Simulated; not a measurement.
CsCl-type GdZn

Method: PBE, scalar-relativistic; collinear spin; PAW, 420 eV, Γ-centred 10×10×10 mesh, 0.05 eV Gaussian smearing. The datasets are the program's generated set soft_2.

```
Gd Zn
1.0
     3.60620    0.00000    0.00000
     0.00000    3.60620    0.00000
     0.00000    0.00000    3.60620
Gd Zn
1 1
Direct
  0.00000 0.00000 0.00000
  0.50000 0.50000 0.50000
```

The start was a prototype's sites filled with these elements; the Crystallography Open Database holds the compound in this structure.

Magnetic state: ferromagnetic, site spin moments Gd 7.16 μB.

The run above is the reference. The same cell was run again with other input settings; several of them aren't fit for production, so the rows show the settings' effect and aren't properties of the material.

```tsv
keys changed	outcome	ΔE (meV/atom)	P (GPa)	gap on the mesh (eV)	cell moment (μB)	largest force component (eV/Å)	SCF iterations	rough core-seconds	new warnings
none (reference)	converged	0.0	0.0	metal	7.55	0.000	–	–	–
hamiltonian.dispersion: "d4"	converged	–	-1.9	metal	7.55	0.000	11	11	–
basis.ecutwfc: 420 → "14.7 Ry"; scf.algorithm: "direct_min"	converged	8897.1	6.7	metal	6.45	0.000	9	27	cutoff below recommended
kpoints.mp_grid.shift: [0.5, 0.5, 0.5]; hamiltonian.dispersion: "d3bj"; scf.algorithm: "direct_min"	converged	–	-2.9	metal	7.45	0.000	10	26	–
scf.eigensolver.kind: "davidson"; basis.precision: "f64"	converged	0.0	0.0	metal	7.55	0.000	12	13	–
```

ΔE is the energy with the smearing extrapolated to zero. It is left out where the change alters the Hamiltonian or the spin treatment. The varied runs start from atomic densities (corrected by the program's trained start where that serves), with the default search for lower states unless a row changes it, while the reference went on from a saved state, so a magnet may end in another state whatever the setting.

Problem. What happens with these changes: hamiltonian.hubbard: {"sites": [{"species": "Gd", "l": "f", "u_eff": 8.0}], "double_counting": "fll"}; scf.lower_state_search: "standard"?

Solution. outcome converged, P (GPa) 0.3, gap on the mesh (eV) metal, cell moment (μB) 7.76, largest force component (eV/Å) 0.000, SCF iterations 10, rough core-seconds 14, new warnings filled band counts differ across k points.

Problem. What happens with these changes: basis.ecutwfc: 420 → "400 eV"?

Solution. outcome converged, ΔE (meV/atom) 0.7, P (GPa) 0.0, gap on the mesh (eV) metal, cell moment (μB) 7.55, largest force component (eV/Å) 0.000, SCF iterations 11, rough core-seconds 9, new warnings cutoff below recommended.

The pair part of a dispersion correction pulls inward (a three-body part mostly pushes out), and in metals and ionic crystals with large ions it often overbinds.

3 further runs (cut off, refused for memory, with changed atoms or starts, or in doubt) are left out.

Of the reference: Without a U the 4f levels of Gd lie too near the Fermi level, so their share of the states there, and what hangs on it, is overstated. No spin–orbit coupling, a notable omission for heavy elements. Site moments are of spin, integrated over atomic spheres. The moments were started parallel, and the real magnetic order may be another.

Hardware for the timed runs behind this: 2 threads of Arm Neoverse V2. The hosts were shared, and the program was a development build.
